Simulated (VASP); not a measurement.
Cr3B4:

```
CELL_PARAMETERS angstrom
4.16510 0.00000 0.00000
0.00000 4.16510 0.00000
0.00000 0.00000 4.16510
ATOMIC_POSITIONS crystal
Cr 0.00000 0.00000 0.50000
Cr 0.50000 0.00000 0.00000
Cr 0.00000 0.50000 0.00000
B 0.28429 0.71571 0.28429
B 0.71571 0.28429 0.28429
B 0.28429 0.28429 0.71571
B 0.71571 0.71571 0.71571
```

The cell was built by a generator and needn't be a form met in nature.

* Program: VASP 6.6.1
* Task: relaxation of cell and atoms
* Functional: PBE
* Potentials or basis: VASP PAW PBE potentials, release 64 (Cr_pv, B)
* Cutoff: 520 eV
* k mesh: 4 × 4 × 4
* Occupations: gaussian, width 0.15 eV
* Spin: collinear spin, ferromagnetic start
* Starting moments: [3.0, 3.0, 3.0, 0.0, 0.0, 0.0, 0.0] μB

At the start: pressure 17.5 GPa; volume 10.32 Å³/atom.

Q: Where does the relaxation end?

A: Over 16 steps the energy falls by 742.1 meV/atom and the volume is 9.51 Å³/atom (-7.8 %); space group P-43m (No. 215, to 0.05 Å); moment 3.33 μB per cell.

The path:
| step | energy change (eV) | largest force (eV/Å) | pressure (GPa) | volume (Å³) |
| --- | --- | --- | --- | --- |
| 1 | 0.0000 | 3.0433 | 17.53 | 72.26 |
| 2 | -0.9676 | 1.4057 | -19.65 | 84.72 |
| 3 | -1.0719 | 1.6817 | -12.61 | 81.35 |
| 4 | -2.6389 | 2.5237 | -16.36 | 77.16 |
| 5 | 0.3284 | 17.6617 | 37.07 | 65.46 |
| 6 | -3.2520 | 2.7030 | -15.07 | 75.37 |
| 7 | -5.0857 | 0.0051 | -8.96 | 70.30 |
| 8 | -5.0824 | 0.7883 | -6.56 | 69.78 |
| 9 | -5.0922 | 0.3174 | -7.29 | 70.09 |
| 10 | -5.1352 | 0.7151 | 5.56 | 64.62 |
| 11 | -5.1906 | 0.2696 | -0.76 | 66.78 |
| 12 | -5.1907 | 0.2460 | -0.70 | 66.87 |
| 13 | -5.1815 | 0.0759 | -3.25 | 67.81 |
| 14 | -5.1907 | 0.2292 | -1.36 | 66.94 |
| 15 | -5.1867 | 0.3925 | 2.24 | 66.16 |
| 16 | -5.1946 | 0.0435 | 0.37 | 66.59 |

Final structure:
```xyz
7
Lattice="4.0533 0.0000 0.0000 0.0000 4.0533 0.0000 0.0000 0.0000 4.0533" Properties=species:S:1:pos:R:3 pbc="T T T"
Cr    0.0000    0.0000    2.0267
Cr    2.0267    0.0000    0.0000
Cr    0.0000    2.0267    0.0000
B     1.4133    2.6400    1.4133
B     2.6400    1.4133    1.4133
B     1.4133    1.4133    2.6400
B     2.6400    2.6400    2.6400
```

Caveat: the k mesh is coarse (spacing up to 0.38 Å⁻¹), so the values aren't converged.

The PBE cell relaxation behind this (7 atoms in its input) needed 1.8 min of wall time on 4 MPI ranks of Intel Xeon Platinum 8259CL (Skylake/Cascade Lake). The command was `mpirun -np 4 vasp_std > vasp.out`. The host was shared with other jobs.
